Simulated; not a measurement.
Level of theory: DFT PBE, scalar-relativistic, plane waves, PAW. Settings: cutoff 420 eV, Γ-centred meshes spaced at most about 0.3 Å⁻¹, and about 0.25 Å⁻¹ or finer for metals (2π included), Gaussian smearing. No spin polarisation.

These are static total energies at zero pressure.

Two forms of Zr₂Cl were relaxed alike.

A.

```xyz
6
Lattice="3.3406 0.0000 0.0000 -1.6703 2.8930 0.0000 0.0000 0.0000 15.2116" Properties=species:S:1:pos:R:3 pbc="T T T"
Zr    0.0000    0.0000   11.4446
Zr    0.0000    0.0000    3.7670
Zr    0.0000    1.9287    1.2826
Zr    1.6703    0.9643   13.9291
Cl    0.0000    1.9287    9.6654
Cl    1.6703    0.9643    5.5462
```

B.

```xyz
6
Lattice="3.2887 0.0000 0.0000 -1.6443 2.8481 0.0000 0.0000 0.0000 13.0883" Properties=species:S:1:pos:R:3 pbc="T T T"
Zr    0.0000    1.8987    7.7870
Zr    1.6443    0.9494    1.2429
Zr    0.0000    1.8987   11.8455
Zr    1.6443    0.9494    5.3013
Cl    0.0000    1.8987    3.2721
Cl    1.6443    0.9494    9.8163
```

Question: Which would you expect to be lower, and how large is the difference?

Answer: A is lower, by 202 meV/atom. A has space group P-3m1 (No. 164), 24.5 Å³/atom and no gap on its mesh; B has the anti-2H molybdenite type, space group P6_3/mmc (No. 194), 20.4 Å³/atom and no gap. Counting Cl atoms around Zr (those within 1.25 times the shortest such distance or 1.15 times the sum of covalent radii, 1.27 where that leaves under three; a plus sign parts nearer from farther groups; the shortest distance is added where it exceeds 1.18 times the sum of covalent radii; a slash parts the counts of unlike sites), A has Zr 3/3+3 from 4.7 Å and B has Zr 3. In A, around Zr on its first site lie 3 Cl at 2.62 Å, 3 Zr at 3.15 Å and 6 Zr at 3.34 Å; Zr on its second site has 12 Zr at 3.15–3.34 Å; Cl is surrounded by 3 Zr at 2.62 Å. In B, Zr is surrounded by 3 Cl at 2.78 Å and 9 Zr at 3.13–3.29 Å; Cl is surrounded by 6 Zr at 2.78 Å and 6 Cl at 3.29 Å. Both come from invented guesses.

Cells relaxed within their symmetry can be saddle points.
